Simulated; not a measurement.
Put CdSe in P6_422 (No. 181): Cd on 3c; Se on 3d. The guess for CdSe was made by a generator: 4-connected net, two elements alternating.

Computed with DFT PBE, scalar-relativistic, plane waves, PAW. Cutoff 420 eV, Γ-centred mesh, Gaussian smearing, no spin polarisation.

Formation energies are uncorrected and refer to the elements' standard structures at the same level.

Q: Which cell and coordinates does it relax to?

A:

Space group P6_422 (No. 181). a = 4.289 Å, b = 4.289 Å, c = 9.938 Å, α = 90.00°, β = 90.00°, γ = 120.00°
```
atom  site  symmetry       x       y       z
  Cd    3c       222  0.0000  0.5000  0.3333
  Se    3d       222  0.5000  0.5000  0.1667
```

Around Cd lie 4 Se at 2.71 Å; around Se lie 4 Cd at 2.71 Å. Another local minimum with the same sites may exist.

Q: And its energy and gap?

A: The formation energy is −0.52 eV/atom and the gap on the 12×12×4 mesh of the 6-atom cell is 0 eV (the bands overlap slightly). Whether it is stable depends on the other phases of the system, which aren't compared here.

The last run used Gaussian smearing of 0.10 eV. The zero gap may come from the functional, which often closes small gaps. The reference form of Se is held partly by dispersion forces, which this level lacks. Symmetry constrained the relaxation, so the result can be a saddle point.

Wall time of the runs with 6 atoms in the input, where recorded: PBE single point, 9.3 s; PBE cell relaxation (2 runs), 63 s to 3 min each. They ran on one thread of Arm Neoverse V1. The times give a sense of scale, and aren't a controlled comparison. The hosts were shared, and the program was a development build.
